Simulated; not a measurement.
A crystal relaxed with r2SCAN in a PAW code has space group Pmc2_1 (No. 26) and a = 4.077 Å, b = 7.069 Å, c = 6.726 Å.

| atom | site | x | y | z |
| --- | --- | --- | --- | --- |
| Xx | 2a | 0.0000 | 0.6587 | 0.0005 |
| Sb | 2b | 0.5000 | 0.1705 | 0.0011 |
| Ga | 2a | 0.0000 | 0.6466 | 0.3553 |
| Ga | 2b | 0.5000 | 0.1889 | 0.3930 |

The r2SCAN gap is direct at Γ: 0.52 eV. HSE06 gives a direct gap of 0.89 eV at Γ. PBE gives a direct gap of 0.19 eV at Γ. Meshes: r2SCAN 6×4×4, HSE06 4×2×2, PBE 6×4×4.

Task: Which element is Xx?
A. Bi
B. P
C. As
D. N

Result: B. Xx is P: an ordered 8-atom cell of Ga2SbP on the wurtzite lattice (Pmc2_1). P is surrounded by 4 Ga at 2.37–2.42 Å; Sb is surrounded by 4 Ga at 2.61–2.64 Å; Ga is surrounded by 2 P at 2.37–2.39 Å and 2 Sb at 2.61 Å; Ga is surrounded by 2 P at 2.42 Å and 2 Sb at 2.64 Å.

All values are calculated for a non-magnetic cell, which may be hypothetical.

Spin-orbit coupling is left out, which matters wherever the heavy atoms make up the band edges.

The meshes of the hybrids are coarse, so their gaps aren't converged to the digits shown.

Timing: 6 timed runs behind this (inputs of 8 atoms) needed 10 to 56 s of wall time each (median 32 s), on 4 threads of Intel Xeon 6975P-C (Granite Rapids). Among them: r2SCAN single point, 10 s; HSE06 single point, 56 s. Each time covers all that its run computed. The hosts were shared, so the times are rough. The program was a development build.
